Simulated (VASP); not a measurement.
# MgO2 (I4/mcm) in VASP: Born charges and dielectric tensor with PBE

Aim: the Born charges and dielectric tensor of MgO2 with PBE.

Program: VASP 6.6.1. These are calculated values, not measurements. Logs are shortened: lines on timing, memory, paths and dates and some standing lists are left out, and cuts for length are marked.

**1. The structure**

The structure is tetragonal, space group I4/mcm (No. 140). The conventional cell has a = 3.994 Å, b = 3.994 Å, c = 4.720 Å, α = 90.00°, β = 90.00°, γ = 90.00°. Around Mg (site symmetry 422) lie 8 O at 1.97 Å. Around O (site symmetry m2m) lie 1 O at 1.41 Å.

The cell was built by a generator and needn't be a form met in nature.

**2. Born charges and dielectric tensor, PBE**

INCAR reads:

```
  PREC = Accurate
  ENCUT = 520
  EDIFF = 1E-8
  ISMEAR = 0
  SIGMA = 0.02
  LREAL = F
  LASPH = T
  NELM = 60
  ALGO = Normal
  ISIF = 2
  LWAVE = F
  LCHARG = F
  GGA = PE
  LEPSILON = T
  IBRION = 8
  NSW = 1
  KPAR = 8
```

KPOINTS reads:

```
regular mesh
0
Gamma
  6 6 6
```

POSCAR reads:

```
MgO2                                    
1.0
   -1.9972494155      1.9972494155      2.3599031519
    1.9972494155     -1.9972494155      2.3599031519
    1.9972494155      1.9972494155     -2.3599031519
  Mg              O             
     2     4
Direct
     0.2500000000000000    0.2500000000000000    0.0000000000000000
     0.7500000000000000    0.7500000000000000    0.0000000000000000
     0.1246885326104490    0.6246885326104490    0.7493770652209051
     0.6246885326104490    0.8753114673895510    0.5000000000000000
     0.8753114673895510    0.3753114673895510    0.2506229347790878
     0.3753114673895510    0.1246885326104490    0.5000000000000000
```

Potentials or basis: VASP PAW PBE potentials, release 64 (Mg, O).

Launch:

```
$ cat potpaw_PBE.64/Mg/POTCAR potpaw_PBE.64/O/POTCAR > POTCAR
$ mpirun -np 8 vasp_std > vasp.out
```

OUTCAR:

```text
PREC = Accurate
   ENCUT = 520
   EDIFF = 1E-8
   ISMEAR = 0
   LREAL = F
   LASPH = T
   NELM = 60
   ISIF = 2
   GGA = PE
   LEPSILON = T
   IBRION = 8
   NSW = 1

 ion  position               nearest neighbor table
   1  0.250  0.250  0.000-   5 1.97   3 1.97   4 1.97   6 1.97   6 1.97   4 1.97   3 1.97   5 1.97
                             2 2.36   2 2.36   4 2.80   4 2.80   6 2.80   6 2.80   3 2.80   5 2.80
   2  0.750  0.750  0.000-   5 1.97   3 1.97   4 1.97   6 1.97   4 1.97   6 1.97   3 1.97   5 1.97
                             1 2.36   1 2.36   4 2.80   6 2.80   4 2.80   6 2.80   3 2.80   5 2.80
   3  0.125  0.625  0.749-   5 1.41   2 1.97   1 1.97   1 1.97   2 1.97   2 2.80   1 2.80   1 2.80
                             2 2.80
   4  0.625  0.875  0.500-   6 1.41   2 1.97   1 1.97   2 1.97   1 1.97   1 2.80   2 2.80   1 2.80
                             2 2.80
   5  0.875  0.375  0.251-   3 1.41   2 1.97   1 1.97   2 1.97   1 1.97   1 2.80   2 2.80   2 2.80
                             1 2.80
   6  0.375  0.125  0.500-   4 1.41   1 1.97   2 1.97   1 1.97   2 1.97   2 2.80   2 2.80   1 2.80
                             1 2.80

  LATTYP: Found a body centered tetragonal cell.
 ALAT       =     3.9944988310
 C/A-ratio  =     1.1815765891

  Lattice vectors:

 A1 = (  -1.9972494155,   1.9972494155,   2.3599031519)
 A2 = (   1.9972494155,  -1.9972494155,   2.3599031519)
 A3 = (   1.9972494155,   1.9972494155,  -2.3599031519)

Analysis of symmetry for initial positions (statically):
=====================================================================
 Subroutine PRICEL returns:
 Original cell was already a primitive cell.

 Routine SETGRP: Setting up the symmetry group for a
 body centered tetragonal supercell.

 Subroutine GETGRP returns: Found 16 space group operations
 (whereof  8 operations were pure point group operations)
 out of a pool of 16 trial point group operations.

The static configuration has the point symmetry C_4h.
 The point group associated with its full space group is D_4h.

Analysis of symmetry for dynamics (positions and initial velocities):
=====================================================================
 Subroutine PRICEL returns:
 Original cell was already a primitive cell.

 Routine SETGRP: Setting up the symmetry group for a
 body centered tetragonal supercell.

 Subroutine GETGRP returns: Found 16 space group operations
 (whereof  8 operations were pure point group operations)
 out of a pool of 16 trial point group operations.

The dynamic configuration has the point symmetry C_4h.
 The point group associated with its full space group is D_4h.

 Subroutine INISYM returns: Found 16 space group operations
[... 767 lines left out ...]
  x     0.00000     0.00000     0.00000     0.00000     0.00000     0.00000
  y     0.00000     0.00000     0.00000     0.00000     0.00000     0.00000
  z     0.00000     0.00000     0.00000     0.00000     0.00000     0.00000

 PIEZOELECTRIC TENSOR (including local field effects)  for field in x, y, z        (C/m^2)
          XX          YY          ZZ          XY          YZ          ZX
  --------------------------------------------------------------------------------
  x     0.00000     0.00000     0.00000     0.00000     0.00000     0.00000
  y     0.00000     0.00000     0.00000     0.00000     0.00000     0.00000
  z     0.00000     0.00000     0.00000     0.00000     0.00000     0.00000

 BORN EFFECTIVE CHARGES (including local field effects) (in |e|, cummulative output)
 ---------------------------------------------------------------------------------
 ion    1
    1     2.03362     0.00000    -0.00000
    2     0.00000     2.03362     0.00000
    3     0.00000     0.00000     1.95307
 ion    2
    1     2.03362     0.00000    -0.00000
    2     0.00000     2.03362     0.00000
    3     0.00000     0.00000     1.95307
 ion    3
    1    -1.01681     0.17095     0.00000
    2     0.17095    -1.01681    -0.00000
    3     0.00000     0.00000    -0.97654
 ion    4
    1    -1.01681    -0.17095     0.00000
    2    -0.17095    -1.01681     0.00000
    3     0.00000     0.00000    -0.97654
 ion    5
    1    -1.01681     0.17095     0.00000
    2     0.17095    -1.01681    -0.00000
    3     0.00000     0.00000    -0.97654
 ion    6
    1    -1.01681    -0.17095     0.00000
    2    -0.17095    -1.01681     0.00000
    3     0.00000     0.00000    -0.97654

 INTERNAL STRAIN TENSOR FOR ION    6 for displacements in x,y,z  (eV/Angst):
          X           Y           Z          XY          YZ          ZX
  --------------------------------------------------------------------------------
  x   -11.72392    -3.95543     6.15797    14.08239     0.00000     0.00000
  y     3.95543    11.72392    -6.15797   -14.01548     0.00000     0.00000
  z     0.00000     0.00000     0.00000     0.00000    -0.22611     0.33676

 SECOND DERIVATIVES (NOT SYMMETRIZED)
 ------------------------------------
               1X          1Y          1Z          2X          2Y          2Z          3X          3Y          3Z          4X          4Y          4Z          5X          5Y          5Z          6X          6Y          6Z
  1X   -19.204257    0.000000    0.000000    1.606807    0.000000    0.000000    4.399363   -2.169606    3.982640    4.399363    2.169606    3.982640    4.399363   -2.169606   -3.982640    4.399363    2.169606   -3.982640
  1Y     0.000000  -19.204257    0.000000    0.000000    1.606807    0.000000   -2.169606    4.399363   -3.982640    2.169606    4.399363    3.982640   -2.169606    4.399363    3.982640    2.169606    4.399363   -3.982640
  1Z     0.000000   -0.000000  -29.330480    0.000000    0.000000   11.233637    3.545292   -3.545292    4.524211    3.545292    3.545292    4.524211   -3.545292    3.545292    4.524211   -3.545292   -3.545292    4.524211
  2X     1.606807    0.000000    0.000000  -19.204257    0.000000    0.000000    4.399363   -2.169606   -3.982640    4.399363    2.169606   -3.982640    4.399363   -2.169606    3.982640    4.399363    2.169606    3.982640
  2Y     0.000000    1.606807    0.000000    0.000000  -19.204257    0.000000   -2.169606    4.399363    3.982640    2.169606    4.399363   -3.982640   -2.169606    4.399363   -3.982640    2.169606    4.399363    3.982640
  2Z     0.000000    0.000000   11.233637    0.000000   -0.000000  -29.330480   -3.545292    3.545292    4.524211   -3.545292   -3.545292    4.524211    3.545292   -3.545292    4.524211    3.545292    3.545292    4.524211
  3X     4.408473   -2.169183    3.538468    4.408473   -2.169183   -3.538468  -35.588278   -9.605270   -0.000000    5.001957    2.428680    0.000000   16.177316   13.947950    0.000000    5.592059   -2.432994    0.000000
  3Y    -2.169183    4.408473   -3.538468   -2.169183    4.408473    3.538468   -9.605270  -35.588278    0.000000   -2.432994    5.592059    0.000000   13.947950   16.177316   -0.000000    2.428680    5.001957   -0.000000
  3Z     3.981778   -3.981778    4.534483   -3.981778    3.981778    4.534483    0.000000    0.000000  -17.771681   -0.000000    0.000000    2.060940    0.000000    0.000000    4.580836    0.000000    0.000000    2.060940
  4X     4.408473    2.169183    3.538468    4.408473    2.169183   -3.538468    5.001957   -2.428680    0.000000  -35.588278    9.605270   -0.000000    5.592059    2.432994    0.000000   16.177316  -13.947950    0.000000
  4Y     2.169183    4.408473    3.538468    2.169183    4.408473   -3.538468    2.432994    5.592059    0.000000    9.605270  -35.588278   -0.000000   -2.428680    5.001957    0.000000  -13.947950   16.177316    0.000000
  4Z     3.981778    3.981778    4.534483   -3.981778   -3.981778    4.534483   -0.000000    0.000000    2.060940    0.000000    0.000000  -17.771681    0.000000   -0.000000    2.060940    0.000000    0.000000    4.580836
  5X     4.408473   -2.169183   -3.538468    4.408473   -2.169183    3.538468   16.177316   13.947950    0.000000    5.592059   -2.432994    0.000000  -35.588278   -9.605270   -0.000000    5.001957    2.428680    0.000000
  5Y    -2.169183    4.408473    3.538468   -2.169183    4.408473   -3.538468   13.947950   16.177316   -0.000000    2.428680    5.001957   -0.000000   -9.605270  -35.588278    0.000000   -2.432994    5.592059    0.000000
  5Z    -3.981778    3.981778    4.534483    3.981778   -3.981778    4.534483    0.000000    0.000000    4.580836    0.000000    0.000000    2.060940    0.000000    0.000000  -17.771681   -0.000000    0.000000    2.060940
  6X     4.408473    2.169183   -3.538468    4.408473    2.169183    3.538468    5.592059    2.432994    0.000000   16.177316  -13.947950    0.000000    5.001957   -2.428680    0.000000  -35.588278    9.605270   -0.000000
  6Y     2.169183    4.408473   -3.538468    2.169183    4.408473    3.538468   -2.428680    5.001957    0.000000  -13.947950   16.177316    0.000000    2.432994    5.592059    0.000000    9.605270  -35.588278   -0.000000
  6Z    -3.981778   -3.981778    4.534483    3.981778    3.981778    4.534483    0.000000   -0.000000    2.060940    0.000000    0.000000    4.580836   -0.000000    0.000000    2.060940    0.000000    0.000000  -17.771681

 Eigenvectors and eigenvalues of the dynamical matrix
 ----------------------------------------------------

   1 f  =   35.125083 THz   220.697406 2PiTHz 1171.646657 cm-1   145.265606 meV
             X         Y         Z           dx          dy          dz
      0.000000  0.000000  1.179952     0.000000    0.000000   -0.000000
      0.000000  0.000000  3.539855     0.000000    0.000000    0.000000
      2.495318  0.498068 -0.000000    -0.353553   -0.353553   -0.000000
      1.499181  0.498068  2.359903    -0.353553    0.353553   -0.000000
     -0.498068  1.499181  2.359903     0.353553    0.353553   -0.000000
      0.498068  1.499181  0.000000     0.353553   -0.353553   -0.000000
[... 145 lines left out ...]
  18 f/i=    0.010057 THz     0.063188 2PiTHz    0.335454 cm-1     0.041591 meV
             X         Y         Z           dx          dy          dz
      0.000000  0.000000  1.179952     0.000000   -0.000000   -0.464878
      0.000000  0.000000  3.539855     0.000000   -0.000000   -0.464878
      2.495318  0.498068 -0.000000     0.000000   -0.000000   -0.376755
      1.499181  0.498068  2.359903     0.000000   -0.000000   -0.376755
     -0.498068  1.499181  2.359903     0.000000   -0.000000   -0.376755
      0.498068  1.499181  0.000000     0.000000   -0.000000   -0.376755

--------------------------------------------------------------------------------------------------------

 MACROSCOPIC STATIC DIELECTRIC TENSOR IONIC CONTRIBUTION
 ------------------------------------------------------
           2.332421    -0.000000     0.000000
          -0.000000     2.332421     0.000000
           0.000000     0.000000     2.024338
 ------------------------------------------------------

 ELASTIC MODULI CONTR FROM IONIC RELAXATION (kBar)
 Direction    XX          YY          ZZ          XY          YZ          ZX
 --------------------------------------------------------------------------------
 XX        -457.5347   -141.3394    235.2043      0.0000      0.0000      0.0000
 YY        -141.3394   -457.5347    235.2043     -0.0000     -0.0000     -0.0000
 ZZ         235.2043    235.2043   -184.7501      0.0000     -0.0000     -0.0000
 XY          -0.0000     -0.0000      0.0000   -831.8143      0.0000      0.0000
 YZ           0.0000     -0.0000     -0.0000      0.0000     -1.7535     -0.0000
 ZX           0.0000     -0.0000     -0.0000      0.0000     -0.0000     -3.3926
 --------------------------------------------------------------------------------

 PIEZOELECTRIC TENSOR IONIC CONTR  for field in x, y, z        (C/m^2)
          XX          YY          ZZ          XY          YZ          ZX
  --------------------------------------------------------------------------------
  x    -0.00000     0.00000    -0.00000    -0.00000    -0.00000     0.00000
  y     0.00000     0.00000    -0.00000     0.00000     0.00000     0.00000
  z    -0.00000     0.00000     0.00000     0.00000    -0.00000    -0.00000
```

It took 2.2 min on 8 MPI ranks of Intel Xeon Platinum 8488C (Sapphire Rapids), shared host; peak memory 0.29 GiB.

Results:

* Band gap on the k mesh: 3.76 eV, indirect (least direct gap 4.70 eV)
* Electronic dielectric tensor (diagonal): 3.57, 3.57, 2.71
* Born charges (mean of the diagonal): Mg +2.01; O -1.00 e
* Highest phonon frequency at Γ, LO-TO splitting left out: 1172 cm⁻¹

Phonon frequencies in cm⁻¹ (negative: imaginary):
| q point | frequencies |
| --- | --- |
| (0.000, 0.000, 0.000) | 0 0 0 367 367 483 538 538 542 597 692 692 743 753 753 792 1090 1172 |

Electronic dielectric tensor:
```
3.57 0.00 0.00
0.00 3.57 0.00
0.00 0.00 2.71
```

Born effective charge tensors (e):
atom 1, Mg
```
2.03 0.00 0.00
0.00 2.03 0.00
0.00 0.00 1.95
```
atom 2, Mg
```
2.03 0.00 0.00
0.00 2.03 0.00
0.00 0.00 1.95
```
atom 3, O
```
-1.02  0.17  0.00
 0.17 -1.02  0.00
 0.00  0.00 -0.98
```
atom 4, O
```
-1.02 -0.17  0.00
-0.17 -1.02  0.00
 0.00  0.00 -0.98
```
atom 5, O
```
-1.02  0.17  0.00
 0.17 -1.02  0.00
 0.00  0.00 -0.98
```
atom 6, O
```
-1.02 -0.17  0.00
-0.17 -1.02  0.00
 0.00  0.00 -0.98
```

A k mesh can miss the band edges.
